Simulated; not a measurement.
An input:

```yaml
crystal:
  lattice:
    - [3.5762105819, 0.0, 0.0]
    - [0.0, 3.5762105819, 0.0]
    - [0.0, 0.0, 3.5762105819]
  atoms:
    - { symbol: Na, position: [0.0, 0.0, 0.0] }
hamiltonian:
  xc: revpbe
  pseudopotentials:
    kind: paw
    paw:
      Na: "pseudopotentials/Na.paw"
basis:
  ecutwfc: 420
  fft_grid_basis: typed
kpoints:
  mp_grid: { grid: [10, 10, 10], shift: [0, 0, 0] }
magnetization:
  spin_polarized: false
scf:
  occupations: { method: fermi_dirac, width: 0.1 }
  lower_state_search: "off"
output:
  stress: true
```

and its output:

```
Engine: dft, aarch64-unknown-linux-gnu
Pseudopotentials: kind: paw
Pseudopotential: Na, paw, valence charge 9, recommended cutoff 420 eV (normal) 
Functional definition: revPBE
  parameter kappa = 1.245
  parameter beta = 0.06672455060314922
  exchange = pbe_x(kappa = kappa, mu = beta*pi^2/3)
  correlation = pbe_c(beta = beta)
Crystal: 1 atoms, lattice volume = 45.737 Å³
Basis set: ecut = 420 eV, 895 PW (Γ)
Bands: 9, of which v1, the nominal top of the filled ones, is band 5 counted from 1 (4 counted from 0)
Symmetry: 48 space group operations
Space group: Pm-3m (ITA 221), of the structure as read, at distance tolerance 3.6e-5 Å
k-points: 56 of 1000
Non-local potential: Na, projectors of the file, l = 0: 3, l = 1: 2, l = 2: 1
PAW form: soft (Blöchl's): semilocal exchange-correlation on the pseudo side does not see the compensation charge
PAW frozen core: Na, regenerated for the run's functional, and the local potential with it (the file was generated under x = pbe(κ = 0.804, μ = 0.2195149727645171), c = pbe(β = 0.06672455060314922))
PAW one-centre angular grid: Na, 110 points (default); XC on 64 Gauss nodes
Initial density: superposition of atomic densities (neutral atoms: chi_scale 0, normalization atom), corrected by the library's trained network
Initial wavefunctions: pseudopotential atomic-orbital guess
Functional: x = revpbe(κ = 1.245, μ = 0.2195149727645171), c = pbe(β = 0.06672455060314922)
SCF iter   1: F=—  HF=-1488.264248 eV  |F-HF|=—  |Δ(HF+E_count)|=         —  Δρ=1.93e-3  dr2=1.20e-3  ethr=1.77e-3  ⟨swp⟩=5.3  Hψ=3238  notcnv=0
SCF iter   2: F=—  HF=-1488.263848 eV  |F-HF|=—  |Δ(HF+E_count)|=   4.00e-4  Δρ=6.55e-4  dr2=3.93e-4  ethr=1.33e-5  ⟨swp⟩=2.2  Hψ=1180  notcnv=0
SCF iter   3: F=—  HF=-1488.263949 eV  |F-HF|=—  |Δ(HF+E_count)|=   1.01e-4  Δρ=2.91e-4  dr2=6.37e-5  ethr=4.37e-6  ⟨swp⟩=1.0  Hψ=500  notcnv=0
SCF iter   4: F=—  HF=-1488.263966 eV  |F-HF|=—  |Δ(HF+E_count)|=   1.70e-5  Δρ=1.04e-5  dr2=5.57e-8  ethr=7.07e-7  ⟨swp⟩=1.3  Hψ=518  notcnv=0
iter 5 did not close the SCF: its close was put off for the readings that it lacked (scf_convergence_deferred on its scf_iter line)
SCF iter   5: F=-1488.263966 eV  HF=-1488.263966 eV  |F-HF|=7.44e-11  |Δ(HF+E_count)|=   1.31e-7  Δρ=2.24e-6  dr2=9.40e-10  ethr=6.19e-10  ⟨swp⟩=2.3  Hψ=766  notcnv=0
SCF iter   6: F=-1488.263966 eV  HF=-1488.263966 eV  |F-HF|=7.96e-12  |Δ(HF+E_count)|=  8.26e-10  Δρ=2.70e-7  dr2=1.13e-11  ethr=1.04e-11  ⟨swp⟩=1.0  Hψ=1479  notcnv=0
SCF 1 converged in 6 iterations: F = -1488.263966 eV  dr2 = 1.13e-11
SCF converged after 6 iterations
Free energy (F): -1488.263966 eV
Harris-Foulkes:  -1488.263966 eV  (|F-HF|=7.96e-12)
Internal energy: -1488.246547 eV  (E = F + TS)
E sigma→0 (E₀):  -1488.255256 eV
Entropy (-TS):   -0.017419 eV (-17.419 meV/atom)
Fermi energy:    1.081659 eV
--- Per-component energies (eV) ---
  E_band       = -249.954249
  E_kinetic    = 119.869152
  E_local      = -1517.955300  (includes V_loc(G=0)·N_el)
  E_nonlocal   = 114.826332
  E_hartree    = 560.898690
  E_xc         = -38.383437
  E_vxc        = -49.012664  (∫ρ·V_xc dr)
  E_paw        = -264.795511  (= ΣΔE_a)
  E_vpaw       = -39.479222  (= ΣTr[D̂ρ^β])
  E_aug_tail   = -0.000036  (compensation charges beyond the density's cutoff)
  E_ewald      = -462.688400
  E_core_change = -0.018036  (= ΣΔE_core)
  E_smearing   = -0.017419  (= −TS)
  E_closure    = -0.000000  (closes the sum)
  Σ components = -1488.263966   (vs F -1488.263966, Δ=0.00e0)
--- Stress (GPa, compression-positive) ---
       -0.371359      -0.000000       0.000000
       -0.000000      -0.371359       0.000000
        0.000000       0.000000      -0.371359
  P = ⅓ Tr σ = -0.3714 GPa (-3.714 kbar)
```

The revPBE equation of state behind this took 0.62 s (wall time) on 2 threads of Arm Neoverse V1. The host was shared with other jobs. The program was a development build.
